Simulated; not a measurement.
**Calculated gradients around a point defect for Al2O3 with arsenic replacing O**

Defect: arsenic replacing O, cell charge -1, 40 atoms; a supercell of Al2O3 (space group Pbcn) built from a computed structure from the Materials Project (it need not be an observed phase), with the ions relaxed around the defect (PBE).

```xyz
40
Lattice="0.0000 4.8469 4.9854 7.0899 0.0000 4.9854 7.0899 4.8469 0.0000" Properties=species:S:1:pos:R:3 pbc="T T T"
Al    2.6900    6.0691    5.1194
Al    9.8659    6.0321    5.2061
Al    4.3140    1.1852    2.2720
Al   11.4899    6.0691    7.3441
Al    8.2818    6.2096    2.8140
Al    7.8895    5.9828    7.6633
Al    5.8981    1.3626    4.6641
Al    6.2904    5.9828    4.8002
Al    4.2347    3.6910    4.8673
Al   11.4799    3.5449    4.7918
Al    2.8553    3.6910    2.6108
Al    9.7900    8.3918    7.6717
Al    6.3223    3.5897    2.4367
Al    6.2863    3.6258    7.3059
Al    7.8936    3.6258    5.1576
Al    7.8576    8.4367    5.0414
O     4.6201    5.3777    5.4884
O    11.5555    5.3247    5.4638
O     2.6243    0.4778    2.0143
O     9.5598    5.3777    6.9752
O     5.9360    1.8801    2.9511
O     5.9180    6.8480    3.1120
O     8.2439    6.7270    4.5270
O     8.2619    2.0011    4.3661
O     2.4895    4.3168    4.4366
O     9.5000    4.3400    4.4434
O     4.6004    4.3168    3.0415
O    11.7698    9.1869    8.0201
O     8.3100    3.0106    6.9749
O     8.1828    7.6919    6.9977
O     5.9971    7.6919    5.4658
O     5.8699    3.0106    5.4886
As    7.0899    5.3138    1.2464
O     7.0899    5.0879    6.2318
O     3.5450    2.1501    3.7391
O    10.6349    7.0148    8.7245
O     7.1579    4.5313    8.5911
O     7.0220    4.5313    3.8724
O     3.5636    2.6659    1.2303
O    10.6163    7.5129    6.2478
```

Sites (sets of like atoms) are named by element and the number of their first atom in this list.

The defect sits at fractional position (0.1732, 0.0768, 0.9232).

Computed with an electronic-structure code: DFT, r2SCAN, plane waves and PAW, scalar-relativistic, 500 eV cutoff, Γ-centred 3×3×3 k-points, Fermi–Dirac smearing 0.01 eV, cell charge -1.

C_Q = eQV_zz/h, which is 24.18 MHz for Q = 1 b and V_zz = 10²¹ V/m²; η = (V_xx − V_yy)/V_zz.

Moments used: Q(75As) = 311.0 mb; Q(27Al) = 146.6 mb; Q(17O) = -25.58 mb.

The last gradient column comes from a run on the pure host: its own cell of 20 atoms at the same lattice, r2SCAN, 4×5×5 k-points, ions relaxed with PBE. Small differences can come from the two k-meshes. Its pressure is -7 GPa.

(1) List the sites by distance from the defect with their parameters.

Answers

(1) The run is not spin-polarised.

```tsv
site	atoms alike	distance (Å)	to the next image (Å)	V_zz (10²¹ V/m²)	η	C_Q (MHz)	V_zz (η) in the pure host
As	1	0.00	6.95	4.03	0.65	30.3	O -2.99 (0.32)
Al5	2	2.16	5.36	-5.09	0.02	-18.1	1.26 (0.70)
Al13	2	2.23	4.97	-4.11	0.43	-14.6	1.26 (0.70)
O22	2	2.68	4.70	-8.16	0.16	5.04	-4.03 (0.21)
O18	2	2.73	6.14	-4.11	0.59	2.54	-4.03 (0.21)
O37	2	2.74	4.70	4.12	0.57	-2.55	-2.99 (0.32)
Al9	2	4.52	4.74	1.52	0.31	5.38	1.26 (0.70)
O17	2	4.68	4.91	-3.56	0.08	2.20	-4.03 (0.21)
```

The nearest sites are listed, then the nearest (where missing) and the farthest of each element: 8 of 22 sites, with |V_zz| up to 6.10 on the others.

Against the pure host, among the host's own atoms, the gradient tensor moves most on Al5 at 2.16 Å, by 4.63 along its most changed direction (V_zz from 1.26 to -5.09, now along another axis); on O17, the farthest listed (4.68 Å), it moves by 1.06. On Al5, Al13 and O37 the largest value lies along another axis than in the host, so the two V_zz can't be compared directly.

The impurity has 4 Al at 2.16–2.23 Å; also 2 Al at 3.01 Å.

The defect repeats with the cell of 40 atoms, so it feels its images. Al9 and O17 lie about as near to a second image as to the first, so V_zz and η there (zeros too) aren't those beside a lone defect. The relaxation keeps the site symmetry 2 of the start, so the impurity can move only along its axis; a start off the site could end lower. A uniform background compensates the cell's charge. With these PAW files V_zz is typically within 2 to 3 % of all-electron values, but misses above 10 % occur on Al. The cell keeps the host's lattice, and with the defect in it the r2SCAN pressure is 7 GPa (in a charged cell this depends on the convention for the mean potential).

Timing: of two timed runs behind this (inputs of 20 to 40 atoms), the shorter needed 14 s of wall time and the longer 3.5 min, on 1 to 4 threads of Arm Neoverse V1 or Arm Neoverse V2. Launch command of the longer: `dft run input.yaml --threads 1 --pin off --max-ram 3072MiB --backend cpu --events-out ev --progress --plain --runs-dir out`. The machines were shared, so the times are rough. The program was a development build.
